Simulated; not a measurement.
P, bcc: geometry optimisation

Computed with DFT, RPBE, plane waves (420 eV) with PAW, scalar-relativistic. The PAW files were generated under PBE, with cores re-solved for the functional.

k-point mesh 14×14×14, Fermi-Dirac smearing 0.1 eV, no spin polarisation. Cell and atoms relax.

Starting structure:

```xyz
1
Lattice="-1.5613 1.5613 1.5613 1.5613 -1.5613 1.5613 1.5613 1.5613 -1.5613" Properties=species:S:1:pos:R:3 pbc="T T T"
P     0.0000    0.0000    0.0000
```

Problem. What cell does the relaxation end in?

Solution. Im-3m with a = 3.067 Å; 14.42 Å³ per atom against 15.22 at the start (-5.3 %).

Problem. How much energy does the relaxation gain?

Solution. 11.9 meV per atom.

The RPBE relaxation behind this took 2.6 s of wall time on 2 threads (processor not recorded). The program was a development build.
